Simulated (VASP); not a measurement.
Runs of VASP 6.6.1 on C. The structure is cubic, space group Pm-3m (No. 221). The conventional cell has a = 1.776 Å, b = 1.776 Å, c = 1.776 Å, α = 90.00°, β = 90.00°, γ = 90.00°. C (site symmetry m-3m) has 6 C at 1.78 Å as nearest neighbours. This isn't the form of C at room conditions, which is graphite.

| task | cell | gap on the mesh (eV) | pressure (GPa) |
| --- | --- | --- | --- |
| single point | as given | none | 0.1 |
| electric field gradients | as given | none | 0.1 |
| electric field gradients | volume scaled by 0.98, PAW files | none | 6.5 |
| single point | volume scaled by 1.04 | none | (a) |

Alike in all rows: level PBE; potentials or basis VASP PAW PBE potentials, release 64 (C); no spin polarisation; k mesh 15 × 15 × 15; cutoff (eV) 520; smearing fermi-dirac 0.03 eV.

Problem. Fill in the values left out.

Solution. (a) -11.1.

A gap of «none» marks a metal or a gap under the smearing width.

Timing: 4 timed runs behind this took 1.5 to 1.8 s of wall time each, on one MPI rank of Intel Xeon 6975P-C (Granite Rapids). Launch command: `mpirun -np 1 vasp_std > vasp.out`. The hosts were shared, so the times are rough.
